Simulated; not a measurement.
## What internal relaxation does to the elastic constants of Ga2SbN

All numbers below come from DFT PBE, scalar-relativistic, plane waves, PAW. Plane waves to 420 eV; Γ-centred k mesh 12×12×6; Fermi-Dirac smearing of 0.15 eV. No spin polarisation.

Relaxed structure:
```
CELL_PARAMETERS angstrom
3.68764 0.00000 0.00000
-1.84382 3.19359 0.00000
0.00000 0.00000 6.73592
ATOMIC_POSITIONS crystal
Ga 0.33333 0.66667 0.08223
Ga 0.66667 0.33333 0.43868
Sb 0.66667 0.33333 0.85667
N 0.33333 0.66667 0.37242
```

The cell was built by swapping an element in a database structure (itself possibly hypothetical) and relaxing; it need not be the stable form of this composition. In a metal, frequencies and elastic constants depend on the k mesh and the smearing, soft modes and shear constants most.

Clamped-ion constants (GPa, Voigt order; atoms follow the strain homogeneously):
```
107.3  40.8  50.0  14.9   0.0   0.0
 40.8 107.3  50.0 -14.9   0.0   0.0
 50.0  50.0 150.7   0.0   0.0   0.0
 14.9 -14.9   0.0  37.1   0.0   0.0
  0.0   0.0   0.0   0.0  37.1  14.9
  0.0   0.0   0.0   0.0  14.9  33.2
```

Task: What are the constants once the atoms relax in each strained cell?

Result:
C11 = 67.8, C12 = 43.6, C13 = 52.8, C14 = -2.3, C22 = 67.8, C23 = 52.8, C24 = 2.3, C33 = 106.3, C44 = 16.6, C55 = 16.6, C56 = -2.3, C66 = 12.1 GPa; the others vanish.
The Voigt shear modulus goes from 36.4 to 15.2 GPa and the Voigt bulk modulus from 71.9 to 60.1 GPa. Relaxation subtracts ΛᵀK⁻¹Λ/V, with Λ the forces that a strain puts on the atoms and K the zone-centre force constants. At a stable cell this can only lower the diagonal constants, and it acts only for strains that share their symmetry with an optical mode; elsewhere, and where the coupling is weak, the constants hardly move.

Cost: 2 runs of about 32 core-minutes in all, on Intel Xeon Processor @ 2.70GHz, Intel Xeon Platinum 8259CL (Skylake/Cascade Lake) (shared hosts).